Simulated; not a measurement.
Level of theory: DFT PBE, scalar-relativistic, plane waves, PAW. Settings of the last relaxation (8-atom cell): 420 eV, 6×6×6 k points, Gaussian smearing of 0.02 eV, no spin polarisation.

Formation energies are uncorrected and count from the elements' standard states at the same level.

Problem. Propose a candidate for a cubic semiconductor that holds Se and 2 more elements, with a gap near 0.9 eV, a formation energy near −0.65 eV/atom and a density near 4.82 g/cm³, in a cell of 8 atoms.

Solution. Cd4SeS3, space group P-43m (No. 215). Cd is surrounded by 3 S at 2.58 Å and 1 Se at 2.65 Å; Se is surrounded by 4 Cd at 2.65 Å; S has 4 Cd at 2.58 Å.

```cif
data_structure
_symmetry_space_group_name_H-M 'P-43m'
_symmetry_Int_Tables_number 215
_cell_length_a 5.9920
_cell_length_b 5.9920
_cell_length_c 5.9920
_cell_angle_alpha 90.000
_cell_angle_beta 90.000
_cell_angle_gamma 90.000
_cell_volume 215.13
loop_
_atom_site_label
_atom_site_type_symbol
_atom_site_symmetry_multiplicity
_atom_site_Wyckoff_symbol
_atom_site_fract_x
_atom_site_fract_y
_atom_site_fract_z
_atom_site_occupancy
Cd1 Cd 4 e 0.24427 0.75573 0.24427 1
Se1 Se 1 b 0.50000 0.50000 0.50000 1
S1 S 3 d 0.50000 0.00000 0.00000 1
```

The volume per atom is 26.89 Å³, the density is 4.82 g/cm³ and the energy over the elements is −0.647 eV/atom. The gap on the 6×6×6 mesh of the 8-atom cell is 0.87 eV.

The cell was found from a structure generator's guess, not taken from experiment. The answer needn't be unique; the calculation gave this one.

Kohn–Sham gaps at this level usually fall short of measured ones. The reference forms of S and Se are held partly by dispersion forces, which this level lacks. A structure relaxed within its symmetry needn't be a true minimum.

Wall-clock times with 8 atoms in the input, where recorded: PBE single point, 8.5 s; PBE cell relaxation (2 runs), 43 to 71 s each. They ran on one thread of Intel Xeon Platinum 8488C (Sapphire Rapids). Launch command: `dft run input.yaml --threads 1 --pin off --max-ram 2560MiB --backend cpu --events-out ev --progress --plain --runs-dir out`. This isn't a like-for-like benchmark. The hosts were shared, and the program was a development build.
